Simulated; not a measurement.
This trial cell of Zn3O was written down by chemical analogy (R-3, No. 148). Its size is a guess.

```
Zn O
1.0
     2.47000    1.42606    4.76667
    -2.47000    1.42606    4.76667
     0.00000   -2.85211    4.76667
Zn O
6 2
Cartesian
  1.6364 -0.0349 5.9178
  -0.7879 1.4346 5.9178
  -0.8484 -1.3997 5.9178
  -1.6364 0.0349 8.3822
  0.7879 -1.4346 8.3822
  0.8484 1.3997 8.3822
  0.0000 0.0000 11.9162
  0.0000 0.0000 2.3838
```

Computed with DFT PBE, scalar-relativistic, plane waves, PAW. Cutoff 420 eV, Gaussian smearing, Γ-centred meshes. Cell and atoms relax first on a coarse mesh, the cell is then made exact in the group found at 0.06 to 0.08 Å, and last on a converged mesh; the steps can't lower the symmetry of their start. No spin polarisation.

A guess keeps its type if space group and coordination stay and the shape of the cell changes little (axis ratios within about 15 %, angles within 6°); the volume may change.

Question: Does this structure survive the relaxation?

Answer: It keeps its type. The symmetry stays R-3 (No. 148). The volume per atom grows by 5.1 %, from 12.6 to 13.2 Å³. The shortest distance goes from 2.04 Å (Zn–O) to 2.16 Å (Zn–O). The ratio c/a of the conventional cell changes by a factor of 0.94. Counting neighbours within 15 % of an atom's shortest distance, the start has O 6, Zn 2 and the end O 6, Zn 2.

The last run used a 6×6×6 mesh for its 8-atom cell and Gaussian smearing of 0.10 eV. A structure relaxed within its symmetry needn't be a true minimum. Another cell of the same search, in P3m1, lies 105 meV/atom lower, so this cell isn't the stable form at this level.

Wall times, where recorded: PBE single point (2 runs, 8 atoms), 87 to 89 s each; PBE cell relaxation (3 runs, 4 to 8 atoms), 72 s to 3.5 min each. They ran on one thread of Intel Xeon at 2.5 GHz (Skylake/Cascade Lake). Launch command: `dft run input.yaml --threads 1 --pin off --max-ram 2560MiB --backend cpu --events-out ev --progress --plain --runs-dir out`. Each time covers all that its run computed. The hosts were shared, so the times are rough. The program was a development build.
